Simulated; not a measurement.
Here is a calculation.

Contents of input.yaml:

```yaml
crystal:
  lattice:
    - [0.0, 2.58333, 2.58333]
    - [2.6091633, 0.0, 2.58333]
    - [2.6091633, 2.58333, 0.0]
  atoms:
    - { symbol: Rh, position: [0.5, 0.5, 0.5] }
    - { symbol: Pt, position: [0.0, 0.0, 0.0] }
hamiltonian:
  xc: pbe
  pseudopotentials: { kind: paw }
kpoints:
  mp_grid: { grid: [9, 9, 9] }
scf:
  occupations: { method: fermi_dirac, width: 0.05 }
output:
  forces: true
  stress: true
  eigenvalues: true
  write_density: true
  write_potential: true
  elf: true
  volumetric_format: npy
```

Potentials or basis: built-in PAW.

Run with:

```console
$ dft run input.yaml --threads 2 --pin off --max-ram 5632MiB --backend cpu --events-out ev --progress --plain --runs-dir out
```

Q: Estimate the pressure.

A: -1.6 GPa.

Q: Predict the band gap on the k mesh.

A: None (metal or under the smearing width).

Stress tensor (GPa, compression positive):
```
-3.69  0.00  0.00
 0.00 -0.50  0.00
 0.00  0.00 -0.50
```

The run has no spin-orbit coupling, so splittings on Pt are missing.

Run time: the PBE single point behind this (2 atoms in its input) needed 5.8 s of wall time on 2 threads of Intel Xeon Platinum 8259CL (Skylake/Cascade Lake), with a peak memory of 0.42 GiB. The host was shared, so the time is rough. The program was a development build.
